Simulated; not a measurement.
Stability test of a CsCu3 cell

Theory: DFT PBE, scalar-relativistic, plane waves, PAW. Settings: cutoff 420 eV, Γ-centred mesh 8×8×8 on the computed 8-atom cell, Gaussian smearing of 0.10 eV; no spin polarisation.

The cell below (8 atoms, Pm-3n (No. 223)) is relaxed within its symmetry. It is a trial structure, and others of CsCu3 can lie lower.

```
Cs Cu
1.0
     5.71199    0.00000    0.00000
     0.00000    5.71199    0.00000
     0.00000    0.00000    5.71199
Cs Cu
2 6
Direct
  0.00000 0.00000 0.00000
  0.50000 0.50000 0.50000
  0.00000 0.50000 0.25000
  0.00000 0.50000 0.75000
  0.25000 0.00000 0.50000
  0.75000 0.00000 0.50000
  0.50000 0.75000 0.00000
  0.50000 0.25000 0.00000
```

For the test it was strained at random by about 1.5 %, the atoms were moved at random (σ = 0.15 Å), and all was relaxed without symmetry on a coarse k mesh with 0.1 eV smearing.

The k mesh leaves about 4 meV/atom of noise in metals.

Does it come back?

It doesn't return. The energy falls by 862 meV/atom on that mesh, the volume changes by +7.4 %, and the end has space group P1 (No. 1) at a loose tolerance.

Cost: 3 runs of about 10 core-minutes in all, on AMD EPYC 9R45 (Zen 5) (shared hosts).